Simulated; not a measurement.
Level of theory: DFT PBE, scalar-relativistic, plane waves, PAW. Cutoff 420 eV, Γ-centred meshes of about 0.25 Å⁻¹ or finer for metals and 0.3 Å⁻¹ for insulators (2π included), Gaussian smearing. No spin polarisation.

All energies are static (0 K, no zero-point motion).

Two forms of Yb2Sn3 were relaxed alike.

A. Space group P6/mmm (No. 191), hexagonal, a = 6.481 Å, c = 8.003 Å. Yb on a site of symmetry 6/mmm has 12 Sn at 3.56 Å and 2 Yb at 4.00 Å; Yb on a site of symmetry -6m2 is surrounded by 6 Sn at 3.14 Å and 6 Yb at 3.74 Å; Yb on a second site of symmetry 6/mmm has 6 Yb at 3.74 Å, 2 Yb at 4.00 Å and 12 Sn at 4.11 Å; around Sn lie 1 Sn at 2.95 Å, 2 Yb at 3.14 Å, 4 Sn at 3.24 Å, 2 Yb at 3.56 Å and 2 Yb at 4.11 Å.

B. Space group P-6m2 (No. 187), hexagonal, a = 5.252 Å, c = 6.287 Å. Yb on its first site is surrounded by 2 Sn at 3.14 Å and 6 Sn at 3.38 Å; Yb on its second site has 3 Sn at 3.03 Å and 6 Sn at 3.45 Å; Sn on a site of symmetry 3m has 1 Sn at 2.98 Å, 4 Sn at 3.31–3.45 Å and 6 Yb at 3.38–3.45 Å; Sn on a site of symmetry -6m2 has 5 Yb at 3.03–3.14 Å and 6 Sn at 3.45 Å.

Question: Which would you expect to be lower, and how large is the difference?

Answer: They are level within the accuracy (5 meV/atom apart, with A the lower in these runs). A has space group P6/mmm (No. 191), 29.1 Å³/atom and no gap on its mesh; B has space group P-6m2 (No. 187), 30.0 Å³/atom and no gap. Counting all near atoms (those within 1.25 times the shortest distance at each site; a plus sign parts nearer from farther groups; a slash parts the counts of unlike sites), A has Yb 6+6/12+2/20, Sn 9 and B has Yb 8/3+6, Sn 1+10/11. Both come from trial cells of a structure search, whose lowest cell (P-1, 29.4 Å³/atom) lies 108 meV/atom below the lower of the two.

The k mesh leaves some 4 meV/atom of noise in the energy of each metallic cell. The 4f shell of Yb is treated without a Hubbard U. Trial moments fell under 0.15 μB along the way in P6/mmm and P-6m2; another start might hold them. Cells relaxed within their symmetry can be saddle points. Some structure types and database cells were kept out of the candidates from the start, so a known form may be missing.

Wall times with 5 to 10 atoms in the input, where recorded: PBE single point (2 runs), 43 to 50 s each on one thread; PBE cell relaxation (3 runs), 62 s to 2.3 min each on 1 to 4 threads. They ran on Intel Xeon 6975P-C (Granite Rapids). Launch command of the longest: `dft run input.yaml --threads 1 --pin off --max-ram 2560MiB --backend cpu --events-out ev --progress --plain --runs-dir out`. Each time covers all that its run computed. The hosts were shared with other jobs. The program was a development build.
